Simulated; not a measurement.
# ThSi2 (AlB2 type): zero-pressure volume and bulk modulus with LDA

The task here is to estimate one member of a computed series from the others.

Method: DFT LDA, scalar-relativistic, plane waves, PAW.

15 further runs of the same task are left out: 15 set aside as unsound or not needed.

## The system as given

Symmetry: P6/mmm, No. 191, hexagonal system. The conventional cell has a = 4.124 Å, b = 4.124 Å, c = 4.150 Å, α = 90.00°, β = 90.00°, γ = 120.00°. Th (site symmetry 6/mmm) is surrounded by 12 Si at 3.16 Å. Around Si (site symmetry -6m2) lie 3 Si at 2.38 Å and 6 Th at 3.16 Å.

Structure file:

```xyz
3
Lattice="4.1243 0.0000 0.0000 -2.0621 3.5717 0.0000 0.0000 0.0000 4.1495" Properties=species:S:1:pos:R:3 pbc="T T T"
Th    0.0000    0.0000    0.0000
Si    0.0000    2.3811    2.0748
Si    2.0621    1.1906    2.0748
```

At PBE, an earlier run found 0.37 GPa for this cell of 20.375 Å³/atom (8×8×6 mesh), metallic.

Set-up of the first run:

input.yaml

```yaml
crystal:
  lattice:
    - [4.1242634315, 0.0, 0.0]
    - [-2.0621317158, 3.5717169035, 0.0]
    - [0.0, 0.0, 4.1495172759]
  atoms:
    - { symbol: Th, position: [0.0, 0.0, 0.0] }
    - { symbol: Si, position: [0.3333333333, 0.6666666667, 0.5] }
    - { symbol: Si, position: [0.6666666667, 0.3333333333, 0.5] }
basis:
  ecutwfc: 420
  ecutrho_ratio: 4
kpoints:
  mp_grid: { grid: [8, 8, 6] }
hamiltonian:
  xc: lda
scf:
  occupations: { method: gaussian, width: 0.05 }
output:
  forces: true
  stress: true
  eigenvalues: true
relax:
  f_tol: 0.02
  max_steps: 40
  cell: { stress_tol: 0.2, fix: [volume] }
```

On the command line:

```sh
$ dft run input.yaml --threads 4 --pin off --max-ram 6144MiB --backend cpu --events-out ev --progress --plain --runs-dir out
```

Among the steps run: At the given cell; Stepping to 19.758 Å³/atom; Stepping to 19.577 Å³/atom; Volume × 1.02 of the new zero; Volume × 1.04 of the new zero; Volume × 1.06 of the new zero; Volume × 1.08 of the new zero.

One of the session's tables, all rows but one given; the rest of the session is left out.

It belongs to the step «Energy and pressure against volume». 

| volume (Å³/atom) | energy (meV/atom) | pressure (GPa) |
| --- | --- | --- |
| 19.577 | 0.00 | 0.00 |
| 19.969 | 2.92 | -2.36 |
| 20.360 | 11.34 | -4.47 |
| 20.752 | ? | ? |
| 21.143 | 42.33 | -7.99 |

**Question.** Estimate the row for volume (Å³/atom) = 20.752.

Worked estimate for «energy (meV/atom)». A straight line through the neighbours (20.360, 11.34) and (21.143, 42.33) gives 11.34 + (42.33 − 11.34) × (20.752 − 20.360) / (21.143 − 20.360) = 26.85; a parabola fitted to 3 rows on both sides gives 24.50.

As computed: energy (meV/atom): 24.68; pressure (GPa): -6.35. In «energy (meV/atom)» the line misses by +2.17 and the parabola by -0.18.

Wall times with 3 atoms in the input, where recorded: LDA fixed-volume relaxation (7 runs), 1.8 to 1.9 s each; PBE fixed-volume relaxation, 3.3 s. They ran on 4 threads of Arm Neoverse V1. Each time covers all that its run computed. The hosts were shared, so the times are rough. The program was a development build.
